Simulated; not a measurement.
# GaF3: stable or not

The structure comes from a generated guess, relaxed at this level; another structure or a mixture of phases may lie lower.

These are results of DFT PBE, scalar-relativistic, plane waves, PAW, not measurements. Plane waves to 420 eV, a 6×6×6 mesh through Γ for the 12-atom cell and 0.02 eV Gaussian smearing; no spin polarisation.

Space group P6/mmm (No. 191). a = 7.367 Å, b = 7.367 Å, c = 3.830 Å, α = 90.00°, β = 90.00°, γ = 120.00°
```csv
atom,site,symmetry,x,y,z
Ga,3f,mmm,0.5000,0.0000,0.0000
F,3g,mmm,0.5000,0.0000,0.5000
F,6l,mm2,0.5823,0.7912,0.0000
```

Formation energies are uncorrected and refer to the elements' standard structures at the same level (F₂ as a molecule).

Problem. These tests were run: energy against the elements; random kick, then relaxation without symmetry; phonons on a 1×1×2 q mesh; elastic tensor. What do they show?

Solution.

| test | result |
| --- | --- |
| energy against the elements | −2.581 eV/atom |
| random kick, then relaxation without symmetry | returns |
| phonons on a 1×1×2 q mesh | imaginary modes down to 57i cm⁻¹ |
| elastic tensor | least eigenvalue 28 GPa |

It fails one test: phonons on a 1×1×2 q mesh. So it isn't even a local minimum.

The kick test ran on a coarse mesh. The run for the phonons used a 6×6×6 k mesh. The run for the elastic tensor used a 6×6×6 k mesh.

Wall time of the runs, where recorded: PBE single point (12 atoms), 2 s; PBE cell relaxation (12 atoms), 14 s; PBE elastic-constant run (12 atoms), 4.4 min; PBE phonon run, 13 min. They ran on 4 threads of Arm Neoverse V1. The times give a sense of scale, and aren't a controlled comparison. The hosts were shared with other jobs. The program was a development build.
